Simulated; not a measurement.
# The perfect armchair BP nanoribbon (N = 8, H edges), part 2 of 3

Wanted: the relaxed geometry and the bands of the armchair BP nanoribbon (N = 8, H edges).

DFT PBE, plane waves, PAW; relaxation of a wire's period (the session's first sound run).

So far. Step 2 (The relaxed wire): The cell's length comes to 5.582 Å with spin left out.

## Step 3: Bands of the perfect wire

This step: DFT PBE, plane waves, PAW; bands of a perfect wire.

At the relaxed period the bands are computed along the axis; those that cross an energy going forward count the channels that a perfect wire would open there.

input.yaml

```yaml
crystal:
  lattice:
    - [20.666, 0.0, 0.0]
    - [0.0, 7.0, 0.0]
    - [0.0, 0.0, 5.5823556189]
  atoms:
    - { symbol: B, position: [0.227638489, 0.5, 0.999801067] }
    - { symbol: B, position: [0.383264463, 0.5, 0.001630133] }
    - { symbol: B, position: [0.538709364, 0.5, 0.002389648] }
    - { symbol: B, position: [0.693923039, 0.5, 0.002800398] }
    - { symbol: P, position: [0.231130436, 0.5, 0.324498561] }
    - { symbol: P, position: [0.383563074, 0.5, 0.334724561] }
    - { symbol: P, position: [0.538864637, 0.5, 0.335246249] }
    - { symbol: P, position: [0.694567416, 0.5, 0.336426212] }
    - { symbol: H, position: [0.823146421, 0.5, 0.397352428] }
    - { symbol: H, position: [0.172304589, 0.5, 0.452406726] }
    - { symbol: B, position: [0.306076961, 0.5, 0.502800398] }
    - { symbol: B, position: [0.461290636, 0.5, 0.502389648] }
    - { symbol: B, position: [0.616735537, 0.5, 0.501630133] }
    - { symbol: B, position: [0.772361511, 0.5, 0.499801067] }
    - { symbol: P, position: [0.305432584, 0.5, 0.836426212] }
    - { symbol: P, position: [0.461135363, 0.5, 0.835246249] }
    - { symbol: P, position: [0.616436926, 0.5, 0.834724561] }
    - { symbol: P, position: [0.768869564, 0.5, 0.824498561] }
    - { symbol: H, position: [0.176853579, 0.5, 0.897352428] }
    - { symbol: H, position: [0.827695411, 0.5, 0.952406726] }
kpoints:
  mp_grid: { grid: [1, 1, 15] }
  band_path: { path: ["Γ", Z], npoints: 90 }
scf:
  occupations: { method: fermi_dirac, width: 0.05 }
hamiltonian:
  xc: pbe
output:
  dos: { e_range: [-5, 4] }
  write_potential: true
  write_density: true
  volumetric_format: npy
```

Started as:

```sh
$ dft run input.yaml --threads 4 --pin off --max-ram 16384MiB --backend cpu --events-out ev --progress --plain --runs-dir out
```

Numbers of over 12 decimals in the logs are rounded to 6 here.

Output:

```text
[...]
Crystal: 20 atoms, lattice volume = 807.555 Å³
Basis set: ecut = 420 eV, 15789 PW (Γ)
Bands: 54, of which v1, the nominal top of the filled ones, is band 34 counted from 1 (33 counted from 0)
Symmetry: 4 space group operations
[...]
k-points: 8 of 15 (time reversal used)
[...]
SCF iter   1: F=—  HF=-7356.030097 eV  |F-HF|=—  |Δ(HF+E_count)|=         —  Δρ=1.60e-3  dr2=5.00e-2  ethr=1.77e-3  ⟨swp⟩=8.6  Hψ=2612  notcnv=0  defer=52
[...]
SCF iter   8: F=-7356.046612 eV  HF=-7356.046612 eV  |F-HF|=5.75e-8  |Δ(HF+E_count)|=   1.50e-6  Δρ=2.27e-6  dr2=4.99e-8  ethr=1.47e-10  ⟨swp⟩=20.1  Hψ=3308  notcnv=0
SCF 1 converged in 8 iterations: F = -7356.046612 eV  dr2 = 4.99e-8
[...]
NSCF: frozen V_eff on 91 k-points
WARN: The output density's exchange-correlation potential varies sharply where the density is thin. Do not read a vacuum level from v_tot or v_xc, or from such a field of the output density. On a cell that repeats whose density bears no net charge and no dipole along the vacuum's axis use v_es (v_loc + v_h of the components); under efield.dipole_correction with no amplitude use v_es + v_field, which holds any externa [...]
SCF converged after 8 iterations
Free energy (F): -7356.046612 eV
[...]
Internal energy: -7356.046604 eV  (E = F + TS)
E sigma→0 (E₀):  -7356.046608 eV
Entropy (-TS):   -0.000009 eV (-0.000 meV/atom)
Fermi energy:    -1.065729 eV
[...]
--- Band table (eV; the first three rows and the last of 8) ---
  k-point 0: bands = [... 30 lower, -2.4156, -2.3016, -1.9687, -1.5656, -0.5643, -0.2885, -0.0757, 0.2630, ... 16 higher]
  k-point 1: bands = [... 30 lower, -2.5136, -2.3093, -2.0757, -1.6649, -0.4709, -0.1665, 0.0487, 0.2475, ... 16 higher]
  k-point 2: bands = [... 30 lower, -2.7592, -2.3792, -2.2840, -1.8938, -0.2582, 0.1100, 0.2302, 0.3728, ... 16 higher]
  k-point 7: bands = [... 30 lower, -3.5086, -3.2906, -2.7978, -2.6807, 0.2416, 0.3728, 1.1905, 1.4701, ... 16 higher]
```

The job ended after 2.7 min (4 threads of Arm Neoverse N1, shared host; peak memory 2.5 GiB; 11 min of CPU time).

Numbers from this step:

| Quantity | Value |
| --- | --- |
| band gap | 1.001 eV |

The electronic bands at the labelled points (eV, zero at the Fermi level):

```tsv
point	band 31	band 32	band 33	band 34	band 35	band 36	band 37	band 38
Γ	-1.35	-1.24	-0.90	-0.50	0.50	0.78	0.99	1.33
halfway	-2.11	-1.86	-1.32	-1.31	1.18	1.26	1.92	2.15
Z	-2.34	-2.34	-1.67	-1.67	1.37	1.37	2.40	2.40
```

The gap is 1.00 eV, with spin left out.

The path shows a direct gap of 1.00 eV (valence top at Γ, conduction bottom at Γ).

## Step 4: Strain along the wire, period over the relaxed period 0.96, k-mesh 1×1×12

This step: DFT PBE, plane waves, PAW; relaxation at a fixed period.

The period is set to 0.96 times the relaxed one and the atoms relax within it: strain changes bond lengths and angles, which shifts the bands against each other. Against the first PBE run of this kind, the mesh along the wire has 12 points against 15.

The cell differs from the one that the last finished run ended in (c 5.582 → 5.359 Å).

Edit input.yaml of step 3 so:

```diff
@@ -4,3 +4,3 @@
     - [0.0, 7.0, 0.0]
-    - [0.0, 0.0, 5.5823556189]
+    - [0.0, 0.0, 5.3590613941]
   atoms:
@@ -27,3 +27,3 @@
 kpoints:
-  mp_grid: { grid: [1, 1, 15] }
+  mp_grid: { grid: [1, 1, 12] }
   band_path: { path: ["Γ", Z], npoints: 90 }
@@ -33,6 +33,6 @@
   xc: pbe
+relax:
+  max_steps: 40
+  f_tol: 0.02
 output:
-  dos: { e_range: [-5, 4] }
-  write_potential: true
-  write_density: true
-  volumetric_format: npy
+  stress: true
```

Output:

```text
Warning: output.stress: scf.convergence.dr2_threshold = 1e-7 eV (the SCF's general default) is looser than the 2e-9 eV advised for a printed stress (1e-10 eV for each atom of the cell: 20). What an SCF threshold leaves in a stress goes as its square root, and in the free energy as the threshold itself, and one threshold admits the most on a small cell: [figures from the program's tests cut] Every solve of this run an [...]
[...]
Crystal: 20 atoms, lattice volume = 775.253 Å³
Basis set: ecut = 420 eV, 15143 PW (Γ), exchange–correlation on 288×96×72 points (8 copies of the dense FFT grid, shifted against one another)
Bands: 54, of which v1, the nominal top of the filled ones, is band 34 counted from 1 (33 counted from 0)
Symmetry: 4 space group operations
[...]
k-points: 7 of 12 (time reversal used)
[...]
SCF iter   1: F=—  HF=-7355.409097 eV  |F-HF|=—  |Δ(HF+E_count)|=         —  Δρ=1.70e-3  dr2=5.64e-2  ethr=1.77e-3  ⟨swp⟩=9.6  Hψ=2381  notcnv=0  defer=43
[...]
SCF iter   6: F=-7355.423500 eV  HF=-7355.423473 eV  |F-HF|=2.68e-5  |Δ(HF+E_count)|=   4.38e-6  Δρ=2.67e-5  dr2=7.14e-6  ethr=1.47e-8  ⟨swp⟩=3.4  Hψ=1440  notcnv=0
SCF 1 converged in 6 iterations: F = -7355.423500 eV  dr2 = 7.14e-6
[...]
relax step   1: F+E_penalty+E_count = -7355.42350011 eV  Δ(F+E_penalty+E_count) = +0.000e0 eV  max|allowed force component| = 1.063e0 eV/Å  Δτ_max = 0.0000 Å  (6 SCF iters, dr2 threshold 1.00e-5 eV, accepted)
[...]
SCF iter   6: F=-7355.573277 eV  HF=-7355.573277 eV  |F-HF|=7.19e-8  |Δ(HF+E_count)|=   7.00e-6  Δρ=2.01e-5  dr2=3.59e-6  ethr=1.04e-7  ⟨swp⟩=5.0  Hψ=1061  notcnv=0
SCF 2 converged in 6 iterations: F = -7355.573277 eV  dr2 = 3.59e-6
[...]
relax step   2: F+E_penalty+E_count = -7355.57327688 eV  Δ(F+E_penalty+E_count) = -1.498e-1 eV  max|allowed force component| = 5.280e-1 eV/Å  Δτ_max = 0.0643 Å  (6 SCF iters, dr2 threshold 7.07e-5 eV, accepted)
SCF iter   1: F=—  HF=-7355.636180 eV  |F-HF|=—  |Δ(HF+E_count)|=         —  Δρ=3.43e-3  dr2=7.08e-2  ethr=1.04e-3  ⟨swp⟩=6.0  Hψ=904  notcnv=0  defer=88
[...]
SCF iter   6: F=-7355.619894 eV  HF=-7355.619895 eV  |F-HF|=1.40e-6  |Δ(HF+E_count)|=   1.84e-7  Δρ=1.80e-5  dr2=4.30e-6  ethr=2.56e-8  ⟨swp⟩=5.1  Hψ=1263  notcnv=0
SCF 3 converged in 6 iterations: F = -7355.619894 eV  dr2 = 4.30e-6
[...]
relax step   3: F+E_penalty+E_count = -7355.61989392 eV  Δ(F+E_penalty+E_count) = -4.662e-2 eV  max|allowed force component| = 5.105e-2 eV/Å  Δτ_max = 0.0537 Å  (6 SCF iters, dr2 threshold 1.74e-5 eV, accepted)
SCF iter   1: F=—  HF=-7355.620111 eV  |F-HF|=—  |Δ(HF+E_count)|=         —  Δρ=1.54e-4  dr2=1.44e-4  ethr=1.47e-6  ⟨swp⟩=3.7  Hψ=822  notcnv=0  defer=88
[...]
SCF iter   5: F=-7355.620151 eV  HF=-7355.620151 eV  |F-HF|=8.30e-9  |Δ(HF+E_count)|=   1.02e-7  Δρ=2.74e-6  dr2=6.56e-8  ethr=1.47e-10  ⟨swp⟩=5.3  Hψ=1268  notcnv=0
SCF 4 converged in 5 iterations: F = -7355.620151 eV  dr2 = 6.56e-8
[...]
relax step   4: F+E_penalty+E_count = -7355.62015122 eV  Δ(F+E_penalty+E_count) = -2.573e-4 eV  max|allowed force component| = 1.253e-2 eV/Å  Δτ_max = 0.0020 Å  (5 SCF iters, accepted)
[...]
the band table was solved once a step of the walk had ended and its energy, with any forces and stress, was formed, with the checks that follow a solve (3082 applications of the Hamiltonian). They found nothing against the state; the energy, forces and stress were not computed again (output.eigenvalues in the input reference)
[...]
SCF converged after 5 iterations
Free energy (F): -7355.620151 eV
[...]
Internal energy: -7355.620144 eV  (E = F + TS)
E sigma→0 (E₀):  -7355.620147 eV
Entropy (-TS):   -0.000008 eV (-0.000 meV/atom)
Fermi energy:    -0.880924 eV
[...]
--- Forces (eV/Å), atoms counted from 1 ---
  atom   1  B     -0.01252793     0.00000000    -0.00334978
  atom   2  B      0.00017510     0.00000000    -0.00030553
  atom   3  B     -0.00111721     0.00000000    -0.00033517
  atom   4  B     -0.00204786    -0.00000000    -0.00116731
  atom   5  P     -0.00760186     0.00000000     0.00451584
  atom   6  P      0.00165910     0.00000000     0.00010496
  atom   7  P      0.00001237     0.00000000     0.00043131
  atom   8  P     -0.00076170     0.00000000     0.00182351
  atom   9  H     -0.01056261    -0.00000000     0.00318066
  atom  10  H      0.00769257     0.00000000    -0.00487641
  atom  11  B      0.00204786    -0.00000000    -0.00116731
  atom  12  B      0.00111721     0.00000000    -0.00033517
  atom  13  B     -0.00017510    -0.00000000    -0.00030553
  atom  14  B      0.01252793     0.00000000    -0.00334978
  atom  15  P      0.00076170    -0.00000000     0.00182351
  atom  16  P     -0.00001237    -0.00000000     0.00043131
  atom  17  P     -0.00165910     0.00000000     0.00010496
  atom  18  P      0.00760186    -0.00000000     0.00451584
  atom  19  H      0.01056261     0.00000000     0.00318066
  atom  20  H     -0.00769257    -0.00000000    -0.00487641
  max |Σ_I F_I| component: 4.41e-5 eV/Å
--- Stress (GPa, compression-positive) ---
       -0.010363      -0.000000      -0.000000
       -0.000000       0.327948      -0.000000
       -0.000000      -0.000000       4.332091
  P = ⅓ Tr σ = 1.5499 GPa (15.499 kbar)
--- Band table (eV; the first three rows and the last of 7) ---
  k-point 0: bands = [... 30 lower, -2.2783, -2.0699, -1.6471, -1.3937, -0.3657, -0.1076, 0.1846, 0.5232, ... 16 higher]
  k-point 1: bands = [... 30 lower, -2.2827, -2.2459, -1.8414, -1.5405, -0.2400, 0.0984, 0.4004, 0.4832, ... 16 higher]
  k-point 2: bands = [... 30 lower, -2.6445, -2.3205, -2.2309, -1.8616, 0.0253, 0.3514, 0.5792, 0.9156, ... 16 higher]
  k-point 6: bands = [... 30 lower, -3.3210, -3.3210, -2.6818, -2.6818, 0.3798, 0.3798, 1.4240, 1.4240, ... 16 higher]
--- Relaxed structure (4 steps of the walk, 4 accepted, 0 SCFs on fresh bases) ---
  F+E_penalty+E_count = -7355.62015122 eV   max|allowed force component| = 1.253e-2 eV/Å
  atoms:
    - { symbol: B, position: [0.223332, 0.5, 0.994456] }
    - { symbol: B, position: [0.381746, 0.5, -0.00106418] }
    - { symbol: B, position: [0.539120, 0.5, -0.000212144] }
    - { symbol: B, position: [0.696246, 0.5, -0.00047676] }
    - { symbol: P, position: [0.227050, 0.5, 0.328474] }
    - { symbol: P, position: [0.382213, 0.5, 0.337428] }
    - { symbol: P, position: [0.539459, 0.5, 0.337668] }
    - { symbol: P, position: [0.697046, 0.5, 0.339397] }
    - { symbol: H, position: [0.826142, 0.5, 0.379627] }
    - { symbol: H, position: [0.169956, 0.5, 0.471978] }
    - { symbol: B, position: [0.303754, 0.5, 0.499523] }
    - { symbol: B, position: [0.460880, 0.5, 0.499788] }
    - { symbol: B, position: [0.618254, 0.5, 0.498936] }
    - { symbol: B, position: [0.776668, 0.5, 0.494456] }
    - { symbol: P, position: [0.302954, 0.5, 0.839397] }
    - { symbol: P, position: [0.460541, 0.5, 0.837668] }
    - { symbol: P, position: [0.617787, 0.5, 0.837428] }
    - { symbol: P, position: [0.772950, 0.5, 0.828474] }
    - { symbol: H, position: [0.173858, 0.5, 0.879627] }
    - { symbol: H, position: [0.830044, 0.5, 0.971978] }
```

Elapsed: 2.9 min, on 4 threads; peak memory 2.5 GiB.

Relaxation path:

```tsv
step	energy less that of the first step (eV)	largest force component (eV/Å)
1	0.0000	1.0634
2	-0.1498	0.5280
3	-0.1964	0.0511
4	-0.1967	0.0125
```

The run keeps the 4 symmetry operations that it works with, so distortions that break them were not tested.

The atoms that moved most (Å):

```tsv
atom	dx	dy	dz	length
H10	-0.049	0.000	0.105	0.116
H20	0.049	0.000	0.105	0.116
H9	0.062	0.000	-0.095	0.113
H19	-0.062	0.000	-0.095	0.113
B14	0.089	0.000	-0.029	0.093
B1	-0.089	0.000	-0.029	0.093
P5	-0.084	0.000	0.021	0.087
P18	0.084	0.000	0.021	0.087
```

The relaxed structure:

```xyz
20
Lattice="20.6660 0.0000 0.0000 0.0000 7.0000 0.0000 0.0000 0.0000 5.3591" Properties=species:S:1:pos:R:3
B     4.6154    3.5000    5.3294
B     7.8892    3.5000   -0.0057
B    11.1415    3.5000   -0.0011
B    14.3886    3.5000   -0.0026
P     4.6922    3.5000    1.7603
P     7.8988    3.5000    1.8083
P    11.1485    3.5000    1.8096
P    14.4051    3.5000    1.8188
H    17.0731    3.5000    2.0344
H     3.5123    3.5000    2.5294
B     6.2774    3.5000    2.6770
B     9.5245    3.5000    2.6784
B    12.7768    3.5000    2.6738
B    16.0506    3.5000    2.6498
P     6.2609    3.5000    4.4984
P     9.5175    3.5000    4.4891
P    12.7672    3.5000    4.4878
P    15.9738    3.5000    4.4398
H     3.5929    3.5000    4.7140
H    17.1537    3.5000    5.2089
```

This step gave:

- band gap: 1.028 eV

The electronic bands at the labelled points (eV, zero at the Fermi level):

```tsv
point	band 31	band 32	band 33	band 34	band 35	band 36	band 37	band 38
Γ	-1.40	-1.19	-0.77	-0.51	0.52	0.77	1.07	1.40
halfway	-2.22	-1.84	-1.45	-1.35	1.14	1.21	1.97	2.13
Z	-2.44	-2.44	-1.80	-1.80	1.26	1.26	2.30	2.30
```

The gap is 1.03 eV, against 1.00 eV under PBE at the relaxed period.

## Step 5: At a strained period, period over the relaxed period 0.98, k-mesh 1×1×11

The period is set to 0.98 times the relaxed one and the atoms relax within it: strain changes bond lengths and angles, which shifts the bands against each other. Against the first PBE run of this kind, the mesh along the wire has 11 points against 15.

The cell differs from the one that the last finished run ended in (c 5.359 → 5.471 Å).

Edit input.yaml of step 4 so:

```diff
@@ -4,3 +4,3 @@
     - [0.0, 7.0, 0.0]
-    - [0.0, 0.0, 5.3590613941]
+    - [0.0, 0.0, 5.4707085065]
   atoms:
@@ -27,3 +27,3 @@
 kpoints:
-  mp_grid: { grid: [1, 1, 12] }
+  mp_grid: { grid: [1, 1, 11] }
   band_path: { path: ["Γ", Z], npoints: 90 }
```

Output:

```text
[...]
Crystal: 20 atoms, lattice volume = 791.404 Å³
Basis set: ecut = 420 eV, 15481 PW (Γ), exchange–correlation on 288×96×80 points (8 copies of the dense FFT grid, shifted against one another)
Bands: 54, of which v1, the nominal top of the filled ones, is band 34 counted from 1 (33 counted from 0)
Symmetry: 4 space group operations
[...]
- { symbol: B, position: [0.617470, 0.500000, 0.500408] }
    - { symbol: B, position: [0.774472, 0.500000, 0.497160] }
    - { symbol: P, position: [0.304243, 0.500000, 0.837803] }
    - { symbol: P, position: [0.460841, 0.500000, 0.836326] }
    - { symbol: P, position: [0.617072, 0.500000, 0.835944] }
    - { symbol: P, position: [0.770861, 0.500000, 0.826469] }
    - { symbol: H, position: [0.175410, 0.500000, 0.888415] }
    - { symbol: H, position: [0.828798, 0.500000, 0.962295] }
[key lines of the parts left out:]
SCF converged after 5 iterations
Free energy (F): -7355.942447 eV
Fermi energy:    -0.975576 eV
P = ⅓ Tr σ = 0.8033 GPa (8.033 kbar)
```

The job ended after 2.9 min (4 threads; peak memory 2.6 GiB; 12 min of CPU time).

The steps of the relaxation:

```tsv
step	energy less that of the first step (eV)	largest force component (eV/Å)
1	0.0000	0.4636
2	-0.0344	0.2320
3	-0.0443	0.0216
4	-0.0443	0.0047
```

Forces are held to the 4 operations that the run works with; a distortion that breaks them can't arise in this run.

The atoms that moved most (Å):

```tsv
atom	dx	dy	dz	length
H20	0.023	0.000	0.054	0.059
H10	-0.023	0.000	0.054	0.059
H9	0.030	0.000	-0.049	0.057
H19	-0.030	0.000	-0.049	0.057
B14	0.044	0.000	-0.014	0.046
B1	-0.044	0.000	-0.014	0.046
P18	0.041	0.000	0.011	0.043
P5	-0.041	0.000	0.011	0.043
```

Final coordinates:

```cif
data_structure
_symmetry_space_group_name_H-M 'P 1'
_symmetry_Int_Tables_number 1
_cell_length_a 20.6660
_cell_length_b 7.0000
_cell_length_c 5.4707
_cell_angle_alpha 90.000
_cell_angle_beta 90.000
_cell_angle_gamma 90.000
_cell_volume 791.40
loop_
_atom_site_label
_atom_site_type_symbol
_atom_site_fract_x
_atom_site_fract_y
_atom_site_fract_z
_atom_site_occupancy
B1 B 0.22553 0.50000 0.99716 1
B2 B 0.38253 0.50000 0.00041 1
B3 B 0.53889 0.50000 0.00120 1
B4 B 0.69502 0.50000 0.00126 1
P5 P 0.22914 0.50000 0.32647 1
P6 P 0.38293 0.50000 0.33594 1
P7 P 0.53916 0.50000 0.33633 1
P8 P 0.69576 0.50000 0.33780 1
H9 H 0.82459 0.50000 0.38841 1
H10 H 0.17120 0.50000 0.46230 1
B11 B 0.30498 0.50000 0.50126 1
B12 B 0.46111 0.50000 0.50120 1
B13 B 0.61747 0.50000 0.50041 1
B14 B 0.77447 0.50000 0.49716 1
P15 P 0.30424 0.50000 0.83780 1
P16 P 0.46084 0.50000 0.83633 1
P17 P 0.61707 0.50000 0.83594 1
P18 P 0.77086 0.50000 0.82647 1
H19 H 0.17541 0.50000 0.88841 1
H20 H 0.82880 0.50000 0.96230 1
```

The gap is 1.01 eV, against 1.00 eV under PBE at the relaxed period.

## Step 6: Strain along the wire, period over the relaxed period 1.02, k-mesh 1×1×11

The period is set to 1.02 times the relaxed one and the atoms relax within it: strain changes bond lengths and angles, which shifts the bands against each other. Against the first PBE run of this kind, the mesh along the wire has 11 points against 15.

The cell differs from the one that the last finished run ended in (c 5.471 → 5.694 Å).

Edit input.yaml of step 5 so:

```diff
@@ -4,3 +4,3 @@
     - [0.0, 7.0, 0.0]
-    - [0.0, 0.0, 5.4707085065]
+    - [0.0, 0.0, 5.6940027312]
   atoms:
```

Output:

```text
[...]
Crystal: 20 atoms, lattice volume = 823.706 Å³
Basis set: ecut = 420 eV, 16129 PW (Γ), exchange–correlation on 288×96×80 points (8 copies of the dense FFT grid, shifted against one another)
Bands: 54, of which v1, the nominal top of the filled ones, is band 34 counted from 1 (33 counted from 0)
Symmetry: 4 space group operations
[...]
- { symbol: B, position: [0.461484, 0.5, 0.503120] }
    - { symbol: B, position: [0.616174, 0.5, 0.502461] }
    - { symbol: B, position: [0.770474, 0.5, 0.502450] }
    - { symbol: P, position: [0.306383, 0.5, 0.835247] }
    - { symbol: P, position: [0.461350, 0.5, 0.834257] }
    - { symbol: P, position: [0.615887, 0.5, 0.833677] }
    - { symbol: P, position: [0.767042, 0.5, 0.822575] }
    - { symbol: H, position: [0.178037, 0.5, 0.906672] }
    - { symbol: H, position: [0.826688, 0.5, 0.942871] }
[key lines of the parts left out:]
SCF converged after 3 iterations
Free energy (F): -7355.947610 eV
Fermi energy:    -1.150581 eV
P = ⅓ Tr σ = -0.5433 GPa (-5.433 kbar)
```

Wall time 2.9 min (4 threads); peak memory 2.6 GiB; 12 min of CPU time.

Relaxation path:

```tsv
step	energy less that of the first step (eV)	largest force component (eV/Å)
1	0.0000	0.3393
2	-0.0284	0.1724
3	-0.0352	0.0132
4	-0.0352	0.0130
```

The run keeps the 4 symmetry operations that it works with, so distortions that break them were not tested.

The atoms that moved most (Å):

```tsv
atom	dx	dy	dz	length
H9	-0.024	0.000	0.053	0.058
H19	0.024	0.000	0.053	0.058
H10	0.021	0.000	-0.054	0.058
H20	-0.021	0.000	-0.054	0.058
B1	0.039	0.000	0.015	0.042
B14	-0.039	0.000	0.015	0.042
P5	0.038	0.000	-0.011	0.039
P18	-0.038	0.000	-0.011	0.039
```

Final coordinates:

```xyz
20
Lattice="20.6660 0.0000 0.0000 0.0000 7.0000 0.0000 0.0000 0.0000 5.6940" Properties=species:S:1:pos:R:3
B     4.7434    3.5000    5.7080
B     7.9321    3.5000    0.0140
B    11.1290    3.5000    0.0178
B    14.3212    3.5000    0.0225
P     4.8143    3.5000    1.8367
P     7.9381    3.5000    1.9000
P    11.1317    3.5000    1.9033
P    14.3343    3.5000    1.9089
H    16.9867    3.5000    2.3156
H     3.5817    3.5000    2.5217
B     6.3448    3.5000    2.8695
B     9.5370    3.5000    2.8648
B    12.7339    3.5000    2.8610
B    15.9226    3.5000    2.8610
P     6.3317    3.5000    4.7559
P     9.5343    3.5000    4.7503
P    12.7279    3.5000    4.7470
P    15.8517    3.5000    4.6837
H     3.6793    3.5000    5.1626
H    17.0843    3.5000    5.3687
```

The gap is 1.01 eV, against 1.00 eV under PBE at the relaxed period.

(Continued in part 3 of 3.)

[Logs are printed without paths, hosts, clocks, repeated set-up lines and the standing remarks that a program may print on its own settings, such as how far it seeks lower states.]

[Hosts, paths, dates, database ids (printed as entryN), source tags and the programs' standing remarks are cut or masked in the printed files.]
